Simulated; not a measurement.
Structure: GeSnHF (chair-type functionalised monolayer), at its r2SCAN minimum. The sheet's in-plane cell has a = 4.421 Å, b = 4.421 Å (γ = 120.0°), and its outermost atoms lie 4.13 Å apart along the normal. Ge is surrounded by 1 H at 1.54 Å and 3 Sn at 2.64 Å; Sn is surrounded by 1 F at 1.92 Å and 3 Ge at 2.64 Å; H is surrounded by 1 Ge at 1.54 Å and 6 H at 4.42 Å; F is surrounded by 1 Sn at 1.92 Å.

```xyz
4
Lattice="4.4213 0.0000 0.0000 -2.2107 3.8290 0.0000 0.0000 0.0000 32.0659" Properties=species:S:1:pos:R:3 pbc="T T F"
Ge    0.0000    2.5527   10.3565
Sn    2.2107    1.2763    9.6865
H     0.0000    2.5527   11.9012
F     2.2107    1.2763    7.7705
```
Two periodic directions, a and b.

4 runs of the program on this cell differ in the functional (and in the settings that go with it). Levels are in eV from each run's valence top; v1 is the last filled band, c1 the first empty one.

Run A, mean stress +0.8 N/m (compression positive):
```
point     v4     v3     v2     v1    c1    c2
    Γ  -3.16  -3.14   0.00   0.00  0.32  3.03
    M  -3.47  -3.29  -2.53  -1.17  1.71  3.36
    K  -3.66  -3.52  -2.47  -2.21  3.57  5.06
```

Run B, mean stress 0.0 N/m (compression positive):
```
point     v4     v3     v2     v1    c1    c2
    Γ  -4.33  -3.75   0.00   0.00  1.53  4.51
    M  -4.42  -4.33  -3.16  -1.36  2.98  4.83
    K  -4.53  -4.41  -3.07  -2.70  5.13  6.43
```

Run C, mean stress -0.7 N/m (compression positive):
```
point     v4     v3     v2     v1    c1    c2
    Γ  -3.17  -3.11   0.00   0.00  0.18  3.00
    M  -3.47  -3.30  -2.47  -1.17  1.60  3.24
    K  -3.68  -3.50  -2.41  -2.22  3.44  4.90
```

Run D, mean stress 0.0 N/m (compression positive):
```
point     v4     v3     v2     v1    c1    c2
    Γ  -3.39  -3.29   0.00   0.00  0.58  3.46
    M  -3.64  -3.51  -2.70  -1.24  1.96  3.75
    K  -3.82  -3.72  -2.64  -2.35  4.00  5.48
```

Problem. Match the runs to LDA, PBE, r2SCAN, PBE0.

Solution. A is PBE, B is PBE0, C is LDA, D is r2SCAN. In order of the gap: LDA 0.18, PBE 0.32, r2SCAN 0.58, PBE0 1.53 eV.

Note: simulated data, non-magnetic, for a generated structure that need not be the stable one.

No spin-orbit coupling is included; it can move band edges with weight on the heavy atoms by tenths of an eV.

The program warns that its thresholds are loose for a hybrid's stress.

The meshes of the hybrids are coarse, so their gaps aren't converged to the digits shown.

For some runs the program warns that the potential is rough where the density is thin, which bears on empty states near the vacuum.

Wall-clock times with 4 atoms in the input: LDA single point, 6.6 s; PBE band structure, 16 s; r2SCAN single point, 22 s; PBE relaxation, 48 s; r2SCAN relaxation, 98 s; PBE0 single point, 9.1 min. They ran on 4 threads of AMD EPYC 7R43 (Zen 3). Launch command: `dft run input.yaml --threads 4 --pin off --max-ram 5529MiB --backend cpu --events-out ev --progress --plain --runs-dir out`. The times give a sense of scale, and aren't a controlled comparison. The hosts were shared, so the times are rough. The program was a development build.
